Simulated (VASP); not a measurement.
# PbO: self-consistent run

PbO, molecule in box, 2 atoms in the cell. PBE; PAW potentials O, Pb_d (PBE set).

The cell is changed on purpose: last atom moved by 0.08 Å along z.

What the run is for: forces.

## Input

INCAR:
```
ALGO = Normal
EDIFF = 1E-8
EFERMI = MIDGAP
ENCUT = 720
GGA = PE
GGA_COMPAT = False
ISIF = 0
ISMEAR = 0
LASPH = True
LCHARG = False
LREAL = False
LWAVE = False
NELM = 120
NELMDL = -8
PREC = Accurate
SIGMA = 0.03
```

KPOINTS:
```
k-points
0
Gamma
  1 1 1
```

POSCAR:
```
PbO
1.0
    9.0000000000      0.0000000000      0.0000000000
    0.0000000000      9.0000000000      0.0000000000
    0.0000000000      0.0000000000     11.0000000000
O Pb
1 1
Direct
    0.5014444400      0.5023333300      0.4157357700
    0.5014444400      0.5023333300      0.5977187800
```

Commands:
```
cat potpaw_PBE.64/O/POTCAR potpaw_PBE.64/Pb_d/POTCAR > POTCAR
mpirun -np 1 vasp_gam > vasp.out
```

## Result

- Gap on the mesh (eV): 2.944
- Fermi level (eV): -4.133

Levels at the zone centre (eV from the valence top there):

| 1 | 2 | 3 |
|---|---|---|
| 0.000 | 0.000 | 2.944 |

The largest force is 1.489 eV/A.

VASP 6.6.1 took 148 s on 1 core (Intel Xeon Platinum 8259CL @ 2.50GHz (Skylake/Cascade Lake)), a shared host.
